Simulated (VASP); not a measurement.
SnS2:

```
Sn S
1.0
     0.00000    2.86652    2.86652
     2.86652    0.00000    2.86652
     2.86652    2.86652    0.00000
Sn S
1 2
Direct
  0.00000 0.00000 0.00000
  0.25000 0.25000 0.25000
  0.75000 0.75000 0.75000
```

Measurements of this composition are mostly on another form, of space group No. 164.

The cell isn't the ideal one: cell and atoms relaxed from a first guess.

| Quantity | Value |
| --- | --- |
| Program | VASP 6.6.1 |
| Task | relaxation of cell and atoms |
| Functional | PBE |
| Potentials or basis | VASP PAW PBE potentials, release 64 (Sn_d, S) |
| Cutoff | 600 eV |
| k mesh | 10 × 10 × 10 |
| Occupations | fermi-dirac, width 0.05 eV |
| Spin | no spin polarisation |

At the start: pressure 53.5 GPa; volume 15.70 Å³/atom.

Q: How do energy, volume and symmetry change on relaxing?

A: Over 18 steps the energy falls by 844.8 meV/atom and the volume is 22.83 Å³/atom (+45.4 %); space group Fm-3m (No. 225, to 0.05 Å).

Step by step:
| step | energy change (eV) | largest force (eV/Å) | pressure (GPa) | volume (Å³) |
| --- | --- | --- | --- | --- |
| 1 | 0.0000 | 0.0000 | 53.55 | 47.11 |
| 2 | -1.6657 | 0.0000 | -8.31 | 92.71 |
| 3 | -2.5343 | 0.0000 | -0.09 | 68.63 |
| 4 | -2.5339 | 0.0000 | 0.33 | 68.14 |
| 5 | -2.5339 | 0.0000 | 0.35 | 68.15 |
| 6 | -2.5340 | 0.0000 | 0.32 | 68.16 |
| 7 | -2.5340 | 0.0000 | 0.32 | 68.16 |
| 8 | -2.5340 | 0.0000 | 0.32 | 68.16 |
| 9 | -2.5340 | 0.0000 | 0.32 | 68.16 |
| 10 | -2.5340 | 0.0000 | 0.32 | 68.16 |
| 11 | -2.5340 | 0.0000 | 0.32 | 68.16 |
| 12 | -2.5340 | 0.0000 | 0.32 | 68.16 |
| 13 | -2.5340 | 0.0000 | 0.34 | 68.17 |
| 14 | -2.5340 | 0.0000 | 0.29 | 68.18 |
| 15 | -2.5340 | 0.0000 | 0.28 | 68.20 |
| 16 | -2.5341 | 0.0000 | 0.24 | 68.24 |
| 17 | -2.5342 | 0.0000 | 0.18 | 68.32 |
| 18 | -2.5343 | 0.0000 | 0.02 | 68.49 |

Final structure:
```
Sn S
1.0
     0.00000    3.24737    3.24737
     3.24737    0.00000    3.24737
     3.24737    3.24737    0.00000
Sn S
1 2
Direct
  0.00000 0.00000 0.00000
  0.25000 0.25000 0.25000
  0.75000 0.75000 0.75000
```

Caveat: the volume moved by over 15 % at a fixed basis, so the end points are rough.

The PBE cell relaxation behind this (3 atoms in its input) needed 3.3 min of wall time on one MPI rank of Intel Xeon Platinum 8488C (Sapphire Rapids). Command: `mpirun -np 1 vasp_std > vasp.out`. The host was shared, so the time is rough.
